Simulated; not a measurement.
```
Li Br
1.0
     0.00000    2.66447    2.66447
     2.66447    0.00000    2.66447
     2.66447    2.66447    0.00000
Li Br
1 1
Cartesian
  0.0000 0.0000 0.0000
  2.6645 2.6645 2.6645
```

RPA correlation and exact exchange on PBE orbitals, all-electron datasets in plane waves (scalar-relativistic, Gaussian nuclei); 4×4×4 mesh, wave cutoff 3300 eV, correlation extrapolated to infinite response cutoff from cutoffs up to 280 eV, 38 electrons, all correlated, 259 empty bands, long-wavelength term: optical limit. The band count ends below the top response cutoff.

The cell is then scaled evenly to 1.128 times this volume.

Energy change of the cell: PBE -0.041 eV (mean pressure +1.4 GPa); the Hartree-Fock expression on these orbitals -0.124 eV (mean pressure +4.1 GPa).

What change follows for RPA correlation and the RPA total?

RPA correlation: +0.135 eV (mean pressure -4.5 GPa). The RPA total: +0.011 eV (mean pressure -0.4 GPa).

This ran on a trial build of the method. The cell is a model at fixed atoms and needn't be the relaxed known crystal. Spin-orbit coupling is left out. The correlation step scatters with the plane-wave count, here by about 0.02 eV. The mesh is coarse, so these steps aren't converged.
